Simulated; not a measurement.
Polymorphs of ThSb

Level of theory: DFT, PBEsol, scalar-relativistic, spin polarisation where moments were expected; plane waves to 420 eV with PAW datasets, Gaussian smearing of 0.05 eV.

6 relaxed cells of ThSb are compared, each from another structure type and at zero pressure. Energies are at 0 K and, with meshes that differ between cells, good to about 5 meV/atom.

Rank these starts by the energy of their relaxed cells, lowest first (meV/atom above the lowest).
A. wurtzite
B. zincblende
C. NiAs-type
D. CuPt-type
E. antiNiAs
F. WC-type

D (0), E (50), C (120), F (151), A (476), B (955).

```
      start  final group  ΔE (meV/atom)  V (Å³/atom)  gap (eV)  B0 (GPa)  unlike neighbours of Th  their mean distance (Å)
  CuPt-type        Fm-3m              0        31.18     metal        87                        6                     3.15
   antiNiAs     P6_3/mmc             50        30.96     metal        83                        6                     3.15
  NiAs-type     P6_3/mmc            120        32.10     metal        78                        6                     3.18
    WC-type        P-6m2            151        31.25     metal        75                        6                     3.18
   wurtzite     P6_3/mmc            476        38.57     metal        63                        5                     3.10
zincblende‡        F-43m            955        42.77     metal        51                        4                     3.03
```

Unlike neighbours are counted within 20 % of the shortest unlike distance from the first Th site.

The lowest is the CuPt-type start (final group Fm-3m, that is rocksalt), 50 meV/atom under the antiNiAs start (final group P6_3/mmc); for scale, kT at 300 K is 26 meV. The bonds lengthen as the coordination of Th rises (3.03 Å with 4 neighbours, 3.10 Å with 5 neighbours, 3.16 Å with 6 neighbours, a mean of 4 cells), since the same electrons are shared among more bonds, and yet the volume falls (42.8, 38.6, 31.4 Å³/atom), because higher coordination packs the atoms more densely. Some starts (CuPt-type to rocksalt; wurtzite to h-MgO-type) relaxed away from their type, so their rows describe the final cell.

The candidates were built on structure types; other structures may lie lower still. ‡ The elastic check found it unstable, so the cell may be held only by its symmetry; for metals the mesh of that check is too coarse to be sure. No mark: no distortion tried lowers the energy by 0.5 meV/atom or more (2 in metals), or none was tried. The heavy elements are treated without spin–orbit coupling. The PAW datasets were made for PBE.

All runs used the PAW datasets of the set soft_2.

Wall times with 2 to 4 atoms in the input, where recorded: PBEsol single point (10 runs), 2.6 to 21 s each; PBEsol fixed-volume relaxation (20 runs), 2.4 to 17 s each. They ran on 4 threads of Arm Neoverse N1 (where recorded). Launch command of the longest: `dft run input.yaml --threads 4 --pin off --max-ram 4096MiB --backend cpu --events-out ev --progress --plain --runs-dir out`. The times give a sense of scale, and aren't a controlled comparison. Some hosts were shared, and the program was a development build.
